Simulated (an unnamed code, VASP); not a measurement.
## Li2S: VASP beside the unnamed code

```
Li S
1.0
     0.00000    2.85284    2.85284
     2.85284    0.00000    2.85284
     2.85284    2.85284    0.00000
Li S
2 1
Direct
  0.75000 0.75000 0.75000
  0.25000 0.25000 0.25000
  0.00000 0.00000 0.00000
```

Alike in both runs: functional PBE; k mesh 8 × 8 × 8; occupations gaussian, width 0.02 eV; no spin polarisation.

The unnamed code relaxed the structure, and its values are those at the end. VASP's run is a single point on that final structure, the one shown.

|  | VASP | unnamed code |
| --- | --- | --- |
| version | VASP 6.6.1 | unnamed code |
| potentials or method | VASP PAW PBE potentials, release 64 (Li_sv, S) | scalar-relativistic, plane waves, PAW |
| plane-wave cutoff (eV) | 520 | 420 |
| valence electrons in the cell | 12 | 12 |

|  | VASP | unnamed code | unnamed code less VASP |
| --- | --- | --- | --- |
| gap on the k mesh at the Fermi level (eV) | 3.39 | 3.39 | +0.002 |
| least direct gap on the mesh (eV) | 4.26 | 4.25 | -0.010 |

 PBE gaps usually lie below the measured ones, often by a third to a half. A k mesh can miss the band edges.

Run times:

|  | VASP | unnamed code |
| --- | --- | --- |
| wall time | not given | 6.2 s |
| run on | 1 core | 1 thread |
| processor | Intel Xeon Platinum 8488C (Sapphire Rapids) | Arm Neoverse V2 |
| launch command | `mpirun -np 1 vasp_std > vasp.out` | `dft run input.yaml --threads 1 --pin off --max-ram 2048MiB --backend cpu --events-out ev --progress --plain --runs-dir out` |

Each run was timed once on a shared host, so it is rough. The unnamed code's time covers its whole relaxation, of 4 steps. The unnamed code was a development build.
